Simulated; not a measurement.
# TiP (F-43m): convergence with wavefunction cutoff

Aim: find how far wavefunction cutoff must go before the results for TiP settle, at LDA. This setting moves, with any that are tied to it; all else stays.

Program: an electronic-structure code. These are calculated values, not measurements. Logs are shortened: lines on timing, memory, paths and dates and some standing lists are left out, and cuts for length are marked.

## (1) The crystal as given

It takes space group F-43m (No. 216, cubic). Conventional cell: a = 5.551 Å, b = 5.551 Å, c = 5.551 Å, α = 90.00°, β = 90.00°, γ = 90.00°. Around Ti (site symmetry -43m) lie 4 P at 2.40 Å. P (site symmetry -43m) has 4 Ti at 2.40 Å as nearest neighbours.

The cell was built by a generator and needn't be a form met in nature.

## (2) With wavefunction cutoff 200 eV

input.yaml reads:

```yaml
crystal:
  lattice:
    - [0.0, 2.7753, 2.7753]
    - [2.7753, 0.0, 2.7753]
    - [2.7753, 2.7753, 0.0]
  atoms:
    - { symbol: Ti, position: [0.5, 0.5, 0.5] }
    - { symbol: P, position: [0.25, 0.25, 0.25] }
hamiltonian:
  xc: lda
  pseudopotentials: { kind: paw }
kpoints:
  mp_grid: { grid: [7, 7, 7] }
scf:
  occupations: { method: cold, width: 0.1 }
output:
  forces: true
  stress: true
  eigenvalues: true
basis:
  ecutwfc: "200 eV"
```

Potentials or basis: built-in PAW.

The run is started by

```sh
dft run input.yaml --threads 2 --pin off --max-ram 5632MiB --backend cpu --events-out ev --progress --plain --runs-dir out
```

Run time: 0.37 s. Hardware: 2 threads of Arm Neoverse V2, shared host; peak memory 0.25 GiB.

What came out:

```
Free energy            : -3171.0686 eV
Pressure               : -5.4 GPa
Band gap on the k mesh : none (metal or under the smearing width)
```

## (3) With wavefunction cutoff 250 eV

Edit input.yaml of step 2 so:

```diff
@@ -20,2 +20,2 @@
 basis:
-  ecutwfc: "200 eV"
+  ecutwfc: "250 eV"
```

Potentials or basis: built-in PAW.

The run is started by

```sh
dft run input.yaml --threads 2 --pin off --max-ram 5632MiB --backend cpu --events-out ev --progress --plain --runs-dir out
```

Run time: 0.45 s. Hardware: 2 threads of Arm Neoverse V2, shared host; peak memory 0.26 GiB.

What came out:

```yaml
Free_energy: -3175.8469 eV
Pressure: -5.7 GPa
Band_gap_on_the_k_mesh: none (metal or under the smearing width)
```

## (4) With wavefunction cutoff 300 eV

Edit input.yaml of step 3 so:

```diff
@@ -20,2 +20,2 @@
 basis:
-  ecutwfc: "250 eV"
+  ecutwfc: "300 eV"
```

The run is started by

```sh
dft run input.yaml --threads 2 --pin off --max-ram 5632MiB --backend cpu --events-out ev --progress --plain --runs-dir out
```

It took 0.46 s on 2 threads of Arm Neoverse V2, shared host; peak memory 0.26 GiB.

Results:

| Item | Value |
| --- | --- |
| Free energy | -3176.9505 eV |
| Pressure | -4.9 GPa |
| Band gap on the k mesh | none (metal or under the smearing width) |

## (5) With wavefunction cutoff 350 eV

Edit input.yaml of step 4 so:

```diff
@@ -20,2 +20,2 @@
 basis:
-  ecutwfc: "300 eV"
+  ecutwfc: "350 eV"
```

The run is started by

```sh
dft run input.yaml --threads 2 --pin off --max-ram 5632MiB --backend cpu --events-out ev --progress --plain --runs-dir out
```

Wall time 0.47 s (2 threads of Arm Neoverse V2, shared host); peak memory 0.27 GiB.

Results:

```yaml
Free_energy: -3177.1299 eV
Pressure: -5.2 GPa
Band_gap_on_the_k_mesh: none (metal or under the smearing width)
```

## (6) With wavefunction cutoff 400 eV

Edit input.yaml of step 5 so:

```diff
@@ -20,2 +20,2 @@
 basis:
-  ecutwfc: "350 eV"
+  ecutwfc: "400 eV"
```

Potentials or basis: built-in PAW.

The run is started by

```sh
dft run input.yaml --threads 2 --pin off --max-ram 5632MiB --backend cpu --events-out ev --progress --plain --runs-dir out
```

Wall time 0.57 s (2 threads of Arm Neoverse V2, shared host); peak memory 0.28 GiB.

Results (log left out):

```
Free energy            : -3177.1510 eV
Pressure               : -5.2 GPa
Band gap on the k mesh : none (metal or under the smearing width)
```

## (7) With wavefunction cutoff 450 eV

Edit input.yaml of step 6 so:

```diff
@@ -20,2 +20,2 @@
 basis:
-  ecutwfc: "400 eV"
+  ecutwfc: "450 eV"
```

The run is started by

```sh
dft run input.yaml --threads 2 --pin off --max-ram 5632MiB --backend cpu --events-out ev --progress --plain --runs-dir out
```

Wall time 0.62 s (2 threads of Arm Neoverse V2, shared host); peak memory 0.28 GiB.

The run converged. Its results:

```
Free energy            : -3177.1527 eV
Pressure               : -5.2 GPa
Band gap on the k mesh : none (metal or under the smearing width)
```

## (8) With wavefunction cutoff 500 eV

Edit input.yaml of step 7 so:

```diff
@@ -20,2 +20,2 @@
 basis:
-  ecutwfc: "450 eV"
+  ecutwfc: "500 eV"
```

The run is started by

```sh
dft run input.yaml --threads 2 --pin off --max-ram 5632MiB --backend cpu --events-out ev --progress --plain --runs-dir out
```

It took 0.72 s on 2 threads of Arm Neoverse V2, shared host; peak memory 0.29 GiB.

Results (log left out):

```yaml
Free_energy: -3177.1531 eV
Pressure: -5.2 GPa
Band_gap_on_the_k_mesh: none (metal or under the smearing width)
```

## (9) With wavefunction cutoff 600 eV

Edit input.yaml of step 8 so:

```diff
@@ -20,2 +20,2 @@
 basis:
-  ecutwfc: "500 eV"
+  ecutwfc: "600 eV"
```

Potentials or basis: built-in PAW.

The run is started by

```sh
dft run input.yaml --threads 2 --pin off --max-ram 5632MiB --backend cpu --events-out ev --progress --plain --runs-dir out
```

Wall time 0.92 s (2 threads of Arm Neoverse V2, shared host); peak memory 0.3 GiB.

Results (log left out):

```yaml
Free_energy: -3177.1538 eV
Pressure: -5.2 GPa
Band_gap_on_the_k_mesh: none (metal or under the smearing width)
```

## (10) With wavefunction cutoff 800 eV

Edit input.yaml of step 9 so:

```diff
@@ -20,2 +20,2 @@
 basis:
-  ecutwfc: "600 eV"
+  ecutwfc: "800 eV"
```

Potentials or basis: built-in PAW.

The run is started by

```sh
dft run input.yaml --threads 2 --pin off --max-ram 5632MiB --backend cpu --events-out ev --progress --plain --runs-dir out
```

Log:

```text
Warning: RAYON_NUM_THREADS=2 ignored (pool sized by the plan → 2); use --threads N
Engine: dft, aarch64-unknown-linux-gnu
Pseudopotentials: kind: paw
Pseudopotential: Ti, paw, valence charge 12, recommended cutoff 420 eV (normal), Ti.paw
Pseudopotential: P, paw, valence charge 5, recommended cutoff 420 eV (normal), P.paw
Functional definition: SPW92
  exchange = slater_x
  correlation = pw_c
Crystal: 2 atoms, lattice volume = 42.752 Å³
Basis set: ecut = 800 eV, 2133 PW (Γ)
Bands: 13, of which v1, the nominal top of the filled ones, is band 9 counted from 1 (8 counted from 0)
Symmetry: 24 space group operations
Space group: F-43m (ITA 216), of the structure as read, at distance tolerance 3.5e-5 Å
k-points: 20 of 343 (time reversal used)
Non-local potential: Ti, projectors of the file, l = 0: 3, l = 1: 2, l = 2: 3, l = 3: 1
Non-local potential: P, projectors of the file, l = 0: 2, l = 1: 2, l = 2: 2
PAW form: soft (Blöchl's): semilocal exchange-correlation on the pseudo side does not see the compensation charge
PAW frozen core: Ti, regenerated for the run's functional, and the local potential with it (the file was generated under x = pbe(κ = 0.804, μ = 0.2195149727645171), c = pbe(β = 0.06672455060314922))
PAW frozen core: P, regenerated for the run's functional, and the local potential with it (the file was generated under x = pbe(κ = 0.804, μ = 0.2195149727645171), c = pbe(β = 0.06672455060314922))
PAW one-centre angular grid: Ti, 590 points (default); XC on 64 Gauss nodes
PAW one-centre angular grid: P, 110 points (default); XC on 64 Gauss nodes
Initial density: superposition of atomic densities (neutral atoms: chi_scale 0, normalization atom), corrected by the library's trained network
Initial wavefunctions: pseudopotential atomic-orbital guess
Functional: x = slater, c = lda
SCF iter   1: F=—  HF=-3177.155658 eV  |F-HF|=—  |Δ(HF+E_count)|=         —  Δρ=4.70e-3  dr2=5.86e-3  ethr=1.77e-3  ⟨swp⟩=5.8  Hψ=1558  notcnv=0
preconditioner: auto → Kerker (q_TF=auto, 2.340 Å⁻¹)  [metal: Δε(μ)=0.005 eV  Ē_g=5.807 eV  σ=0.100 eV  W_gap=0.03  n_scr=14 (ndim 8)  ℏωp=17.0 eV  f_vac=0.000  D(μ)=3.65/eV (n_scr^D=58)]
SCF iter   2: F=—  HF=-3177.154760 eV  |F-HF|=—  |Δ(HF+E_count)|=   8.98e-4  S|Δr|=    0.00e0  Δρ=2.82e-3  dr2=2.69e-3  ethr=3.45e-5  ⟨swp⟩=1.9  Hψ=462  notcnv=0
SCF iter   3: F=—  HF=-3177.154172 eV  |F-HF|=—  |Δ(HF+E_count)|=   5.88e-4  S|Δr|=    0.00e0  Δρ=3.70e-4  dr2=8.40e-5  ethr=1.58e-5  ⟨swp⟩=1.7  Hψ=296  notcnv=0
SCF iter   4: F=—  HF=-3177.154157 eV  |F-HF|=—  |Δ(HF+E_count)|=   1.49e-5  S|Δr|=    0.00e0  Δρ=9.17e-5  dr2=4.73e-6  ethr=4.94e-7  ⟨swp⟩=2.0  Hψ=348  notcnv=0
SCF iter   5: F=—  HF=-3177.154158 eV  |F-HF|=—  |Δ(HF+E_count)|=   1.05e-7  S|Δr|=    0.00e0  Δρ=2.95e-5  dr2=6.27e-7  ethr=2.78e-8  ⟨swp⟩=1.9  Hψ=320  notcnv=0
SCF iter   6: F=-3177.154158 eV  HF=-3177.154158 eV  |F-HF|=1.50e-10  |Δ(HF+E_count)|=   2.35e-8  S|Δr|=    0.00e0  Δρ=4.93e-6  dr2=1.12e-8  ethr=5.88e-10  ⟨swp⟩=6.8  Hψ=1293  notcnv=0
SCF 1 converged in 6 iterations: F = -3177.154158 eV  dr2 = 1.12e-8
SCF converged after 6 iterations
Stability not checked: this state was not tested for a lower state beside it, because cold or Methfessel-Paxton smearing, or corrected tetrahedra, fill the levels in a way that the test cannot read (fill_not_monotonic; see scf.lower_state_search)
Free energy (F): -3177.154158 eV
Harris-Foulkes:  -3177.154158 eV  (|F-HF|=1.50e-10)
Internal energy: -3177.147266 eV  (E = F + TS)
E sigma→0 (E₀):  -3177.151860 eV
Entropy (-TS):   -0.006891 eV (-3.446 meV/atom)
Fermi energy:    7.705523 eV
--- Per-component energies (eV) ---
  E_band       = -220.179094
  E_kinetic    = 341.634456
  E_local      = -1233.745362  (includes V_loc(G=0)·N_el)
  E_nonlocal   = 47.946778
  E_hartree    = 492.581893
  E_xc         = -157.057856
  E_vxc        = -181.453680  (∫ρ·V_xc dr)
  E_paw        = -1539.058495  (= ΣΔE_a)
  E_vpaw       = -179.723707  (= ΣTr[D̂ρ^β])
  E_aug_tail   = 0.000002  (compensation charges beyond the density's cutoff)
  E_ewald      = -1129.891983
  E_core_change = 0.443302  (= ΣΔE_core)
  E_smearing   = -0.006891  (= −TS)
  E_closure    = 0.000000  (closes the sum)
  Σ components = -3177.154158   (vs F -3177.154158, Δ=0.00e0)
--- Forces (eV/Å), atoms counted from 1 ---
  atom   1  Ti    -0.00000000     0.00000000    -0.00000000
  atom   2  P     -0.00000000     0.00000000    -0.00000000
  max |Σ_I F_I| component: 4.26e-16 eV/Å
--- Stress (GPa, compression-positive) ---
       -5.177151       0.000000      -0.000000
       -0.000000      -5.177151       0.000000
       -0.000000      -0.000000      -5.177151
  P = ⅓ Tr σ = -5.1772 GPa (-51.772 kbar)
--- Band table (eV; the first three rows and the last of 20) ---
  k-point 0: bands = ["-49.1149", "-25.6753", "-25.6753", "-25.6753", "-3.2851", "5.0674", "5.0674", "5.0674", "8.1315", "8.1315", "11.2541", "12.5502", "12.5502"]
  k-point 1: bands = ["-49.1144", "-25.6830", "-25.6765", "-25.6765", "-3.1022", "4.7298", "5.1406", "5.1406", "8.0811", "8.0811", "11.1745", "12.2802", "12.2802"]
  k-point 2: bands = ["-49.1133", "-25.7000", "-25.6790", "-25.6790", "-2.6495", "4.0837", "5.2784", "5.2784", "8.1103", "8.1103", "9.7885", "11.5875", "11.5875"]
  k-point 19: bands = ["-49.1116", "-25.7074", "-25.6984", "-25.6885", "-1.8187", "4.1401", "4.7141", "5.7424", "7.1827", "8.1286", "8.7474", "9.4986", "10.2288"]
```

Run time: 1.2 s. Hardware: 2 threads of Arm Neoverse V2, shared host; peak memory 0.34 GiB.

Results:

- Free energy: -3177.1542 eV
- Pressure: -5.2 GPa
- Band gap on the k mesh: none (metal or under the smearing width)

## (11) Summary

```
wavefunction cutoff  energy less the tightest run, at zero smearing (meV/atom)  pressure (GPa)  SCF cycles  CPU time (s)  peak memory (GiB)
             200 eV                                                    3042.91           -5.44           7          0.61               0.25
             250 eV                                                     653.56           -5.72           7          0.77               0.26
             300 eV                                                     101.83           -4.88           6          0.79               0.26
             350 eV                                                      12.11           -5.18           6          0.81               0.27
             400 eV                                                       1.57           -5.17           6             1               0.28
             450 eV                                                       0.75           -5.17           6           1.1               0.28
             500 eV                                                       0.51           -5.17           6           1.3               0.29
             600 eV                                                       0.18           -5.18           6           1.7                0.3
             800 eV                                                       0.00           -5.18           6           2.2               0.34
```

Against the tightest run, the energy stays within 1 meV/atom from 450 eV on; the pressure stays within 0.1 GPa from 350 eV on. The tightest run that finished is the yardstick and may itself not be fully converged.

Caveats: the PAW data sets come from PBE, with cores solved anew for the run's functional, which leaves a small shift of forces and pressure.
